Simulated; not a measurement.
# EuCl2 (fluorite): other levels of theory at one geometry

An exercise on one series of results from a longer session: the logs are not shown, and one member is left open.

Program: an electronic-structure code. Level of theory: DFT at several levels, plane waves, PAW. These are calculated values, not measurements.

3 further runs of the same task are left out: 1 that didn't finish, 2 set aside as unsound or not needed.

**The system as given**

It takes space group Fm-3m (No. 225, cubic). Conventional cell: a = 7.021 Å, b = 7.021 Å, c = 7.021 Å, α = 90.00°, β = 90.00°, γ = 90.00°. Around Eu (site symmetry m-3m) lie 8 Cl at 3.04 Å. Around Cl (site symmetry -43m) lie 4 Eu at 3.04 Å.

As a file:

```cif
data_structure
_symmetry_space_group_name_H-M 'Fm-3m'
_symmetry_Int_Tables_number 225
_cell_length_a 7.0212
_cell_length_b 7.0212
_cell_length_c 7.0212
_cell_angle_alpha 90.000
_cell_angle_beta 90.000
_cell_angle_gamma 90.000
_cell_volume 346.13
loop_
_atom_site_label
_atom_site_type_symbol
_atom_site_symmetry_multiplicity
_atom_site_Wyckoff_symbol
_atom_site_fract_x
_atom_site_fract_y
_atom_site_fract_z
_atom_site_occupancy
Eu1 Eu 4 a 0.00000 0.00000 0.00000 1
Cl1 Cl 8 c 0.25000 0.75000 0.75000 1
```

An earlier run at PBE+U (U_eff = 6 eV on Eu 4f) left this cell at 28.844 Å³/atom and 0.00 GPa (6×6×6 mesh), gap on the mesh 3.84 eV, moments in the atoms' spheres Eu 6.90 μB.

Levels to run: PBE+U with U = 7 eV on Eu 4f; PBE+U with U = 2 eV on Eu 4f; PBE+U+SOC with U = 6 eV on Eu 4f, moments along [001]; HSE06; PBE+U+SOC with U = 6 eV on Eu 4f, moments along [111]. Hardware: 2 threads of Intel Xeon Platinum 8259CL at 2.50GHz (Skylake/Cascade Lake), shared host.

Set-up of the first run:

Input file input.yaml:

```yaml
crystal:
  lattice:
    - [0.0, 3.5106060111, 3.5106060111]
    - [3.5106060111, 0.0, 3.5106060111]
    - [3.5106060111, 3.5106060111, 0.0]
  atoms:
    - { symbol: Eu, position: [0.0, 0.0, 0.0], spin: 7.59 }
    - { symbol: Cl, position: [0.25, 0.25, 0.25] }
    - { symbol: Cl, position: [0.75, 0.75, 0.75] }
basis:
  ecutwfc: 420
  ecutrho_ratio: 4
kpoints:
  mp_grid: { grid: [6, 6, 6] }
hamiltonian:
  xc: pbe
  hubbard: { sites: [{ species: Eu, l: f, u_eff: 7.0 }] }
scf:
  occupations: { method: gaussian, width: 0.05 }
  lower_state_search: "off"
output:
  forces: true
  stress: true
  eigenvalues: true
  populations: true
  hubbard: { sites: [{ species: Eu, l: f }] }
  dos: { projected: true, de: 0.02 }
magnetization:
  spin_polarized: true
checkpoint:
  read: start.run
  write: ck
  compress: false
  write_wavefunctions: false
  write_every: 100000
```

start.run holds the state of a PBE+U run on this cell.

The run is started by

```bash
> dft run input.yaml --threads 2 --pin off --max-ram 2662MiB --backend cpu --events-out ev --progress --plain --runs-dir out
```

Steps of the session up to this table: PBE+U with U = 7 eV on Eu 4f; PBE+U with U = 2 eV on Eu 4f; Seeding on a coarse mesh: PBE+U+SOC with U = 6 eV on Eu 4f, moments along [001]; PBE+U+SOC with U = 6 eV on Eu 4f, moments along [001]; HSE06; Seeding on a coarse mesh: PBE+U+SOC with U = 6 eV on Eu 4f, moments along [111]; PBE+U+SOC with U = 6 eV on Eu 4f, moments along [111].

One table of the session follows, with a row left open; its other results are not shown here.

```
                                                level  gap on the mesh (eV)  pressure (GPa)  largest spin moment (μB)
                         PBE+U with U = 6 eV on Eu 4f                  3.84             0.0                      6.90
                         PBE+U with U = 2 eV on Eu 4f                  2.11            -0.2                      6.89
                         PBE+U with U = 7 eV on Eu 4f                  4.17             0.0                      6.90
PBE+U+SOC with U = 6 eV on Eu 4f, moments along [001]                  3.71             0.0                      6.86
PBE+U+SOC with U = 6 eV on Eu 4f, moments along [111]                     ?               ?                         ?
                                                HSE06                  3.75            -0.4                      6.93
```

**Question.** Estimate the row for PBE+U+SOC with U = 6 eV on Eu 4f, moments along [111].

The run gave: gap on the mesh (eV): 3.70; pressure (GPa): 0.0; largest spin moment (μB): 6.86. In the column «gap on the mesh (eV)» it lies between PBE+U with U = 2 eV on Eu 4f (2.11) and PBE+U+SOC with U = 6 eV on Eu 4f, moments along [001] (3.71).

To keep in mind: Runs that start from the base's state can stay on it, so another U may have a lower state that wasn't reached. Warnings in the runs' records: stability check not made, stress scf threshold loose, stress exchange threshold loose.

Timing: 8 timed runs behind this (inputs of 3 atoms) took 3.1 to 49 s of wall time each (median 23 s), on 2 threads of Intel Xeon Platinum 8259CL (Skylake/Cascade Lake). For example: PBE+U single point, 3.2 s; PBE+U single point with spin-orbit coupling (2 runs), 28 to 32 s each; HSE06 single point, 49 s. Each time covers all that its run computed. The machines were shared, and the program was a development build.
